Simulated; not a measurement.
## Relaxing ruthenium (fcc)

Computed with DFT, PBE, plane waves (420 eV) with PAW, scalar-relativistic.

k-point mesh 14×14×14, Fermi-Dirac smearing 0.05 eV, starting moments 1.00 μB. Cell and atoms relax.

Starting structure:

```yaml
crystal:
  lattice:
    - [0.0, 1.8924348942, 1.8924348942]
    - [1.8924348942, 0.0, 1.8924348942]
    - [1.8924348942, 1.8924348942, 0.0]
  atoms:
    - { symbol: Ru, position: [0.0, 0.0, 0.0], spin: 1.0 }
hamiltonian:
  xc: pbe
  pseudopotentials:
    kind: paw
    paw:
      Ru: "pseudopotentials/Ru.paw"
basis:
  ecutwfc: 420
  fft_grid_basis: typed
kpoints:
  mp_grid: { grid: [14, 14, 14], shift: [0, 0, 0] }
magnetization:
  spin_polarized: true
scf:
  occupations: { method: fermi_dirac, width: 0.05 }
relax:
  max_steps: 60
  f_tol: 0.01
  cell: {}
```

The pressure at the start is 6.7 GPa. By how much does the volume change?

From 13.55 to 13.84 Å³ per atom, 2.1 %. The final cell has a = 3.811 Å.

How much energy does the relaxation gain?

5.9 meV per atom.

Path of the relaxation (the plane waves are chosen anew near the end, which can shift the energy a little):

```json
{"step": "0", "E − E(final) (meV/atom)": "5.87", "V (Å³/atom)": "13.555", "P (GPa)": "6.72", "max force (eV/Å)": "0.000"}
{"step": "1", "E − E(final) (meV/atom)": "5.51", "V (Å³/atom)": "14.124", "P (GPa)": "-5.87", "max force (eV/Å)": "0.000"}
{"step": "2", "E − E(final) (meV/atom)": "0.13", "V (Å³/atom)": "13.853", "P (GPa)": "-0.25", "max force (eV/Å)": "0.000"}
{"step": "3", "E − E(final) (meV/atom)": "0.11", "V (Å³/atom)": "13.841", "P (GPa)": "0.01", "max force (eV/Å)": "0.000"}
{"step": "4", "E − E(final) (meV/atom)": "0.00", "V (Å³/atom)": "13.841", "P (GPa)": "0.00", "max force (eV/Å)": "0.000"}
```

Which magnetic state does it end in?

non-magnetic.

Cost: a run of the PBE relaxation behind this took 7.6 s (wall time) on 2 threads of Arm Neoverse V1, with a peak memory of 0.28 GiB. Launch command: `dft run input.yaml --threads 2 --pin off --max-ram 6144MiB --backend cpu --events-out ev --progress --plain --runs-dir out`. The host was shared with other jobs. The program was a development build.
